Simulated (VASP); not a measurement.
VASP 6.6.1 run: AgBr

INCAR

```
NELM = 85
LREAL = .FALSE.
GGA = PE
ENCUT = 520
SIGMA = 0.02
EDIFF = 1E-7
IBRION = -1
ISMEAR = -1
LWAVE = .FALSE.
LASPH = .TRUE.
NBANDS = 16
ISIF = 2
NSW = 0
LCHARG = .FALSE.
PREC = Accurate
```

KPOINTS

```
KPOINTS created by Atomic Simulation Environment
0
Monkhorst-Pack
8 8 8
0 0 0
```

POSCAR

```
Ag Br
 1.0000000000000000
    -0.0000000000000000    2.8927333558758450    2.8927333558758450
     2.8927333558758450   -0.0000000000000000    2.8927333558758450
     2.8927333558758450    2.8927333558758450    0.0000000000000000
 Ag  Br
   1   1
Cartesian
 -0.0000000000000000 -0.0000000000000000 -0.0000000000000000
  2.8927333558758446  2.8927333558758446  2.8927333558758446
```

The recommended PBE PAW datasets give the neutral cell 18 valence electrons.

Command

```
mpirun -np 1 vasp_std
```

OSZICAR

```
N       E                     dE             d eps       ncg     rms          rms(c)
DAV:   1     0.100210377112E+03    0.10021E+03   -0.84247E+03  1944   0.997E+02
DAV:   2    -0.136808836927E+01   -0.10158E+03   -0.94567E+02  2328   0.215E+02
DAV:   3    -0.509266249028E+01   -0.37246E+01   -0.37159E+01  2464   0.428E+01
DAV:   4    -0.511385705295E+01   -0.21195E-01   -0.21194E-01  2304   0.343E+00
DAV:   5    -0.511406472151E+01   -0.20767E-03   -0.20767E-03  2456   0.332E-01    0.561E+00
DAV:   6    -0.499949370496E+01    0.11457E+00   -0.17794E-01  2368   0.600E+00    0.369E+00
DAV:   7    -0.499526377956E+01    0.42299E-02   -0.61655E-02  2184   0.165E+00    0.152E+00
DAV:   8    -0.499532204240E+01   -0.58263E-04   -0.41405E-03  2352   0.647E-01    0.260E-01
DAV:   9    -0.499535806097E+01   -0.36019E-04   -0.50007E-04  2456   0.239E-01    0.340E-02
DAV:  10    -0.499538069416E+01   -0.22633E-04   -0.36909E-05  2552   0.800E-02    0.202E-02
DAV:  11    -0.499538775312E+01   -0.70590E-05   -0.14128E-05  2328   0.299E-02    0.637E-03
DAV:  12    -0.499538752634E+01    0.22678E-06   -0.10989E-06  2192   0.968E-03    0.214E-03
DAV:  13    -0.499538747023E+01    0.56110E-07   -0.18935E-07  2312   0.359E-03
   1 F= -.49953875E+01 E0= -.49953875E+01  d E =-.912530E-12
```

From OUTCAR

```
k-points           NKPTS =     60   k-points in BZ     NKDIM =     60   number of bands    NBANDS=     16

   NELECT =      18.0000    total number of electrons

   dimension x,y,z NGX =    30 NGY =   30 NGZ =   30
   dimension x,y,z NGXF=    60 NGYF=   60 NGZF=   60

  energy-cutoff  :      520.00
  volume of cell :       48.41
      direct lattice vectors                 reciprocal lattice vectors
     0.000000000  2.892733356  2.892733356    -0.172846902  0.172846902  0.172846902
     2.892733356  0.000000000  2.892733356     0.172846902 -0.172846902  0.172846902
     2.892733356  2.892733356  0.000000000     0.172846902  0.172846902 -0.172846902

 k-points in reciprocal lattice and weights: KPOINTS created by Atomic Simulation Env
   0.06250000  0.06250000  0.06250000       0.004
   0.18750000  0.06250000  0.06250000       0.012
   0.31250000  0.06250000  0.06250000       0.012
   0.43750000  0.06250000  0.06250000       0.012
  -0.43750000  0.06250000  0.06250000       0.012
  -0.31250000  0.06250000  0.06250000       0.012
  -0.18750000  0.06250000  0.06250000       0.012
  -0.06250000  0.06250000  0.06250000       0.012
   ...

 E-fermi :   3.7706

 k-point     1 :       0.0625    0.0625    0.0625
  band No.  band energies     occupation
      1     -11.5816      2.00000
      2       0.5075      2.00000
      3       0.5075      2.00000
      4       0.5720      2.00000
      5       0.6470      2.00000
      6       0.6470      2.00000
      7       1.3379      2.00000
      8       1.6306      2.00000
      9       1.6306      2.00000
     10       4.2632      0.00000
     11      12.7471      0.00000
     12      13.2011      0.00000
     13      13.2011      0.00000
     14      14.5901      0.00000
     15      14.5901      0.00000
     16      14.7284      0.00000

 k-point     2 :       0.1875    0.0625    0.0625
  band No.  band energies     occupation
      1     -11.5087      2.00000
      2      -0.0247      2.00000
      3       0.0387      2.00000
      4       0.3565      2.00000
      5       0.6805      2.00000
      6       0.7133      2.00000
      7       1.1926      2.00000
      8       1.7493      2.00000
      9       2.2703      2.00000
     10       5.2275      0.00000
     11      11.6461      0.00000
     12      12.2114      0.00000
     13      12.7079      0.00000
     14      13.5999      0.00000
     15      14.7926      0.00000
     16      15.0547      0.00000

 k-point     3 :       0.3125    0.0625    0.0625
  band No.  band energies     occupation
      1     -11.3615      2.00000
      2      -0.8647      2.00000
      3      -0.3880      2.00000
      4      -0.1888      2.00000
      5       0.7768      2.00000
      6       0.8162      2.00000
      7       1.1391      2.00000
      8       2.3782      2.00000
      9       2.9079      2.00000
     10       6.5189      0.00000
     11      10.2173      0.00000
     12      11.2506      0.00000
     13      11.3107      0.00000
     14      14.3588      0.00000
     15      14.7876      0.00000
     16      15.4640      0.00000

 ...

  Total        0.3452654      0.3452654      0.3452654      0.0000000      0.0000000     -0.0000000
  in kB       11.4263747     11.4263747     11.4263747      0.0000000      0.0000000     -0.0000000
  external PRESSURE =      11.4263747 kB  Pullay stress =       0.0000000 kB

 POSITION                                       TOTAL-FORCE (eV/Angst)
 -----------------------------------------------------------------------------------
      0.00000      0.00000      0.00000        -0.000000     -0.000000     -0.000000
      2.89273      2.89273      2.89273         0.000000      0.000000      0.000000
 -----------------------------------------------------------------------------------
    total drift:                               -0.000000      0.000000      0.000000

  FREE ENERGIE OF THE ION-ELECTRON SYSTEM (eV)
  ---------------------------------------------------
  free  energy   TOTEN  =        -4.9953874702 eV

  energy  without entropy=       -4.9953874702  energy(sigma->0) =       -4.99538747
```

It converged. Results: gap between bands v and c on the k mesh 0.98 eV; least direct gap on the k mesh 2.63 eV; pressure 1.1 GPa. Band v is the last that the valence electrons fill when counted band by band, and c is the next.

The shifted mesh misses Γ, so a band edge there is missed.

On sound settings PBE gives a gap of 0.68 eV on its mesh and a pressure of 1.1 GPa for the intended cell.

The run took about 18 s on one core of a shared host (Intel Xeon 6975P-C) and held 0.2 GiB at most.
